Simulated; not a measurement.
The numbers come from plane-wave PAW DFT: PBE, with U_eff = 3.25 eV on Cr d (all-electron-ortho-atomic projectors), collinear spin, 420 eV, 6×6×6 Γ-centred k points, gaussian occupations (width 0.0214 eV). Nothing was relaxed.

Computed maps in the lattice plane spanned by b (left to right, 3.89 Å, 12 points from zero) and c (bottom to top, 3.89 Å, 12 points from zero), 90° apart, at height 0.000 along a. The fields are smooth PAW ones with compensation charges, not the true ones near nuclei.

Valence density. Digits on a logarithmic scale: 0 up to 0.03 e/Å³, each further digit a factor of 1.6, 9 from 1.3 e/Å³ up:
```
999689998699
996568986569
765345554356
986422222468
998520002589
999520002599
998520002589
986422222468
765345554356
996568986569
999689998699
999799999799
```

Spin density. Ten even steps from '0' (-0.16 e/Å³) to '9' (4.88 e/Å³):
```
531000000013
010000000001
000000000000
000000000000
000000000000
000000000000
000000000000
000000000000
000000000000
010000000001
531000000013
950000000005
```

Task: The cell is CrF3. Which atoms lie within 0.2 Å of this plane, and where (fractions of b and c)?

Result: Cr at (0.00, 0.00), F at (0.50, 0.00), F at (0.00, 0.50). The whole cell:
```xyz
4
Lattice="3.8899 0.0000 0.0000 0.0000 3.8899 0.0000 0.0000 0.0000 3.8899" Properties=species:S:1:pos:R:3 pbc="T T T"
Cr    0.0000    0.0000    0.0000
F     1.9449    0.0000    0.0000
F     0.0000    1.9449    0.0000
F     0.0000    0.0000    1.9449
```

Magnetic state (reached from a saved solution, and it need not be the lowest): Cr1 up.

Origin: a known structure type with other elements, at an estimated volume, so it need not be a known compound.

Cost: the run behind this (4 atoms in its input) needed 26 s of wall time on one thread (processor not recorded). The program was a development build.
